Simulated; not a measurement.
# Band table of CuI (FeSe-type layer)

```
Cu I
1.0
     4.08865    0.00000    0.00000
     0.00000    4.08865    0.00000
     0.00000    0.00000   19.37600
Cu I
2 2
Cartesian
  0.0000 0.0000 9.6880
  2.0443 2.0443 9.6880
  0.0000 2.0443 11.3760
  2.0443 0.0000 8.0000
```

The layer was relaxed from a prototype, whose stability wasn't tested.

Computed with an electronic-structure code; functional r²SCAN, non-relativistic. Settings: a Γ-centred 9×9×1 k mesh, Fermi–Dirac smearing of 0.05 eV, no spin polarisation. Methods: LAPW: all electrons, basis error target 1 meV/atom.

This run: no relativity.

Path points, in fractions of the reciprocal vectors: Γ (0.000, 0.000, 0.000), X (0.000, 0.500, 0.000), M (0.500, 0.500, 0.000). Levels in eV from the valence-band top; bands 27 to 51, counted from the lowest band of the run. The gap is 3.36 eV.

```
# k(1/Å) point b27 b28 b29 b30 b31 b32 b33 b34 b35 b36 b37 b38 b39 b40 b41 b42 b43 b44 b45 b46 b47 b48 b49 b50 b51
0.000 Γ -12.90 -12.25 -5.19 -4.10 -3.63 -3.63 -3.13 -3.13 -2.60 -1.85 -1.78 -1.48 -1.26 -1.26 -1.14 -1.00 0.00 0.00 3.36 3.84 4.19 5.17 5.23 5.26 5.91
0.192 - -12.83 -12.22 -5.13 -4.13 -3.77 -3.60 -3.38 -3.15 -2.56 -1.86 -1.79 -1.52 -1.48 -1.38 -1.02 -0.89 -0.27 -0.01 3.64 3.96 4.63 5.14 5.29 5.67 5.89
0.384 - -12.65 -12.16 -5.01 -4.44 -4.08 -3.68 -3.54 -3.19 -2.43 -1.91 -1.91 -1.65 -1.63 -1.56 -0.81 -0.81 -0.65 -0.06 3.78 4.04 4.66 5.61 5.94 6.20 6.24
0.576 - -12.41 -12.13 -5.10 -4.97 -4.10 -3.74 -3.45 -3.26 -2.24 -1.99 -1.94 -1.77 -1.77 -1.76 -0.83 -0.81 -0.57 -0.16 3.56 4.09 5.00 5.86 6.16 6.45 6.68
0.768 X -12.22 -12.22 -5.21 -5.21 -3.88 -3.88 -3.35 -3.35 -2.01 -2.01 -1.96 -1.96 -1.85 -1.85 -0.85 -0.85 -0.34 -0.34 3.74 3.74 5.52 5.52 6.77 6.77 6.77
0.960 - -12.17 -12.17 -5.17 -5.17 -3.87 -3.87 -3.44 -3.44 -2.08 -2.08 -1.96 -1.96 -1.80 -1.80 -0.98 -0.98 -0.51 -0.51 3.91 3.91 5.43 5.43 6.31 6.31 7.35
1.153 - -12.04 -12.04 -5.13 -5.13 -3.88 -3.88 -3.59 -3.59 -2.17 -2.17 -2.02 -2.02 -1.72 -1.72 -1.26 -1.26 -0.74 -0.74 4.12 4.12 4.50 4.50 6.92 6.92 7.75
1.345 - -11.91 -11.91 -5.22 -5.22 -3.92 -3.92 -3.59 -3.59 -2.25 -2.25 -2.02 -2.02 -1.68 -1.68 -1.49 -1.49 -0.92 -0.92 3.92 3.92 4.13 4.13 6.92 6.92 8.38
1.537 M -11.85 -11.85 -5.30 -5.30 -3.90 -3.90 -3.58 -3.58 -2.30 -2.30 -1.93 -1.93 -1.68 -1.68 -1.65 -1.65 -0.99 -0.99 3.86 3.86 3.95 3.95 7.49 7.49 7.55
1.808 - -12.03 -11.91 -5.15 -5.06 -4.03 -3.83 -3.81 -3.47 -2.25 -2.19 -2.09 -2.01 -1.75 -1.66 -1.42 -1.26 -0.98 -0.79 4.00 4.07 4.12 4.40 6.32 7.52 7.77
2.080 - -12.42 -12.05 -4.90 -4.41 -4.13 -4.11 -3.71 -3.33 -2.34 -1.99 -1.98 -1.92 -1.69 -1.67 -0.98 -0.97 -0.86 -0.50 4.36 4.39 4.64 5.18 6.24 6.29 7.22
2.352 - -12.77 -12.19 -5.06 -4.12 -3.84 -3.64 -3.57 -3.21 -2.52 -1.88 -1.78 -1.61 -1.55 -1.49 -1.02 -0.83 -0.36 -0.21 3.94 4.33 4.77 5.11 5.43 6.00 6.01
2.623 Γ -12.90 -12.25 -5.19 -4.10 -3.63 -3.63 -3.13 -3.13 -2.60 -1.85 -1.78 -1.48 -1.26 -1.26 -1.14 -1.00 0.00 0.00 3.36 3.84 4.19 5.17 5.23 5.26 5.91
```

Run time: the run behind this (4 atoms in its input) needed 2.7 min on 2 threads of Arm Neoverse V1, with a peak memory of 0.87 GiB. Launch command: `dft run input.yaml --threads 2 --pin off --max-ram 5120MiB --backend cpu --events-out ev --progress --plain --runs-dir out`. The host was shared, so the time is rough. The program was a development build.
